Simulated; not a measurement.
Computed with DFT PBE, scalar-relativistic, plane waves, PAW. All cells share a 420 eV cutoff and Γ-centred k meshes spaced at most about 0.3 Å⁻¹ (about 0.25 or finer for metals, 2π included). No spin polarisation.

Each guess is relaxed in cell and atoms at zero pressure, on a coarse mesh first where it starts far from rest and then on a converged one. The steps can't lower the symmetry of the start, but it can rise. Energies are static (0 K, no zero-point motion).

Two unrelaxed guesses for Zn5CdTe6:

A.

```
CELL_PARAMETERS angstrom
4.15664 0.00000 0.00000
0.00000 4.15664 0.00000
0.00000 0.00000 17.63515
ATOMIC_POSITIONS crystal
Zn 0.00000 0.00000 0.83333
Zn 0.50000 0.50000 0.00000
Zn 0.00000 0.00000 0.16667
Zn 0.50000 0.50000 0.33333
Zn 0.50000 0.50000 0.66667
Cd 0.00000 0.00000 0.50000
Te 0.50000 0.00000 0.91667
Te 0.00000 0.50000 0.08333
Te 0.50000 0.00000 0.25000
Te 0.00000 0.50000 0.41667
Te 0.50000 0.00000 0.58333
Te 0.00000 0.50000 0.75000
```

B.

```
CELL_PARAMETERS angstrom
4.15664 0.00000 0.00000
0.00000 4.15664 0.00000
0.00000 0.00000 17.63515
ATOMIC_POSITIONS crystal
Zn 0.00000 0.00000 0.66667
Zn 0.50000 0.50000 0.83333
Zn 0.00000 0.00000 0.00000
Zn 0.50000 0.50000 0.16667
Zn 0.00000 0.00000 0.33333
Cd 0.50000 0.50000 0.50000
Te 0.00000 0.00000 0.83333
Te 0.50000 0.50000 0.00000
Te 0.00000 0.00000 0.16667
Te 0.50000 0.50000 0.33333
Te 0.00000 0.00000 0.50000
Te 0.50000 0.50000 0.66667
```

**Question.** Do they relax into the same structure? If not, which is lower?

**Answer.** No. A ends lower, by 284 meV/atom. A: P-4m2 at 25.4 Å³/atom → P-4m2 at 30.6 Å³/atom; B: P4/mmm at 25.4 Å³/atom → P4/mmm at 24.9 Å³/atom. Counting Te atoms around Cd and Zn (those within 1.25 times the shortest such distance or 1.15 times the sum of covalent radii, 1.27 where that leaves under three), the end of A has Zn 4, Cd 4 and the end of B has Zn 6, Cd 6. End of A. Conventional cell: a = 4.415 Å, c = 18.809 Å. Around Zn on a site of symmetry 2mm lie 4 Te at 2.68 Å; around Cd lie 4 Te at 2.84 Å; around Te on its first site lie 4 Zn at 2.68 Å; 4 more sites not described. End of B. Conventional cell: a = 4.132 Å, c = 17.492 Å. Zn on a site of symmetry 4mm is surrounded by 6 Te at 2.92–2.98 Å; around Cd lie 6 Te at 2.92–3.07 Å; Te on a site of symmetry 4mm has 6 Zn at 2.83–2.93 Å; 5 more sites not described.

Ends held by symmetry can be saddle points. These runs have no spin–orbit coupling, which can matter for Te.
